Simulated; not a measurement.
## PdS2 — field gradients at the nuclei

The cell is a structure deposited in the COD whose atoms were relaxed with PBE, the cell held.

Space group Pbca (No. 61); a = 5.4600, b = 5.5410, c = 7.5310 Å.

```
site  Wyckoff  site symmetry       x       y       z
  Pd       4a             -1  0.0000  0.0000  0.0000
   S       8c              1  0.1042  0.1100  0.4157
```

One atom of each set is listed.

All values are calculated (DFT, r2SCAN, plane waves and PAW, scalar-relativistic, 500 eV cutoff, Γ-centred 6×6×5 k-points, Fermi–Dirac smearing 0.05 eV), not measured.

Conventions: |V_zz| ≥ |V_yy| ≥ |V_xx|, η = (V_xx − V_yy)/V_zz, C_Q = eQV_zz/h.

¹⁰⁵Pd: I = 5/2, Q = 660.0 mb; S-33: I = 3/2, Q = -69.40 mb. Nuclear quadrupole moments: year-2017 set (Pyykkö).

(1) What field gradients does the calculation give at each kind of site?

Answers

(1) 

```csv
site,atoms,first shell,V_zz (10²¹ V/m²),η,C_Q (MHz)
Pd,4,4 S at 2.32–2.33 Å; also 2 S at 3.24 Å,-7.94,0.22,-127
S,8,"1 S at 2.10 Å, 2 Pd at 2.32–2.33 Å; also 1 Pd at 3.24 Å",18.51,0.51,-31.1
```

The structure holds S–S bonds (2.10 Å). At S V_zz points along its shortest bond, to S (within 6°).

Without spin–orbit coupling (the program notes it for Pd) the gradients can shift by some per cent, and by up to a factor of two, as the program warns. With a gap of 0.22 eV under a smearing of 0.05 eV the band edges are partly filled, so small gradients can hang on the smearing and the k-mesh. With these PAW files V_zz is typically within 2 to 3 % of all-electron values, but misses above 10 % occur on Pd.

Hardware: 1 thread of Arm Neoverse V2 (aarch64; 32 cores open to the job, memory cap 2.5 GiB, no GPU), a shared host with a load of 0.7 a core. Wall time 2.1 min, CPU time 2.1 min, peak memory 1.2 GiB.
